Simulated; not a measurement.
## 5 guesses for LaY₄F and where they end

The calculation used an electronic-structure code, DFT PBE, scalar-relativistic, plane waves, PAW. Settings: cutoff 420 eV, Γ-centred meshes spaced at most about 0.3 Å⁻¹, and about 0.25 Å⁻¹ or finer for metals (2π included), Gaussian smearing. No spin polarisation in the final relaxations.

Each guess was relaxed in cell and atoms at zero pressure, within the symmetry of its start. All energies are static (0 K, no zero-point motion). Coordination counts La or Y atoms around F (for each partner element, those within 1.25 times its shortest distance or 1.15 times the sum of covalent radii, where it is the nearest in units of that sum or under 1.3; the shortest distance is added where it exceeds 1.18 times the sum of covalent radii).

```tsv
guess	made from	start group	V start (Å³/atom)	end group	V end (Å³/atom)	coordination at the end	gap on mesh (eV)	E over the lowest end (meV/atom)
1	Be4AlFe type	F-43m	21.8	F-43m	34.9	F 4 from 4.1 Å	0	457
2	TaTiB4 type	P6/mmm	19.6	P6/mmm	32.0	F 2	0	252
3	YCo4Si type	P-6m2	23.5	P-6m2	30.9	F 6	0	0
4	random cell	P4/mmm	22.4	?	?	?	?	?
5	TbCeO4 type	P4/mmm	20.1	P4/mmm	30.5	F 8 from 3.0 Å	0	227
```

Guess 4 as it starts:

```cif
data_structure
_symmetry_space_group_name_H-M 'P4/mmm'
_symmetry_Int_Tables_number 123
_cell_length_a 5.3303
_cell_length_b 5.3303
_cell_length_c 4.7269
_cell_angle_alpha 90.000
_cell_angle_beta 90.000
_cell_angle_gamma 90.000
_cell_volume 134.30
loop_
_atom_site_label
_atom_site_type_symbol
_atom_site_symmetry_multiplicity
_atom_site_Wyckoff_symbol
_atom_site_fract_x
_atom_site_fract_y
_atom_site_fract_z
_atom_site_occupancy
La1 La 1 d 0.50000 0.50000 0.50000 1
Y1 Y 4 j 0.25547 0.25547 0.00000 1
F1 F 1 c 0.50000 0.50000 0.00000 1
```

**Question.** Predict the end of this guess and its energy over the lowest end.

**Answer.** It ends in space group P4/mmm (No. 123), with a = 6.794 Å, c = 4.977 Å, 38.3 Å³/atom and no gap; its coordination is F 6. It lies 0.45 eV/atom over the lowest end, above guess 2 and within the noise of guess 1. Counting La or Y atoms around F, this end and the lowest (guess 3) both have F 6.

```cif
data_structure
_symmetry_space_group_name_H-M 'P4/mmm'
_symmetry_Int_Tables_number 123
_cell_length_a 6.7936
_cell_length_b 6.7936
_cell_length_c 4.9765
_cell_angle_alpha 90.000
_cell_angle_beta 90.000
_cell_angle_gamma 90.000
_cell_volume 229.69
loop_
_atom_site_label
_atom_site_type_symbol
_atom_site_symmetry_multiplicity
_atom_site_Wyckoff_symbol
_atom_site_fract_x
_atom_site_fract_y
_atom_site_fract_z
_atom_site_occupancy
La1 La 1 d 0.50000 0.50000 0.50000 1
Y1 Y 4 j 0.24186 0.24186 0.00000 1
F1 F 1 c 0.50000 0.50000 0.00000 1
```

The zero of energy is the elements' standard structures at the same level (F₂ as a molecule); no fitted shifts are applied.

**Question.** Is the lowest end bound against the elements?

**Answer.** Yes: its formation energy is −0.24 eV/atom. Whether it is stable depends on the other phases of the system, which aren't compared here.

The k mesh leaves some 4 meV/atom of noise in the energy of each metallic cell. A magnetic state wasn't ruled out in cells without spin, among them P-6m2, P6/mmm, P4/mmm at 38.3 Å³/atom, F-43m. Cells relaxed within their symmetry can be saddle points. A lower structure may well exist outside this small set. Some types were kept out of the candidates beforehand, so the set may lack a known form.

Run times: 5 of the runs behind this (PBE cell relaxation; inputs of 6 atoms) took 50 s to 2.5 min of wall time each (median 1.9 min), on one thread of Arm Neoverse V2. Launch command: `dft run input.yaml --threads 1 --pin off --max-ram 2560MiB --backend cpu --events-out ev --progress --plain --runs-dir out`. The hosts were shared, so the times are rough. The program was a development build.
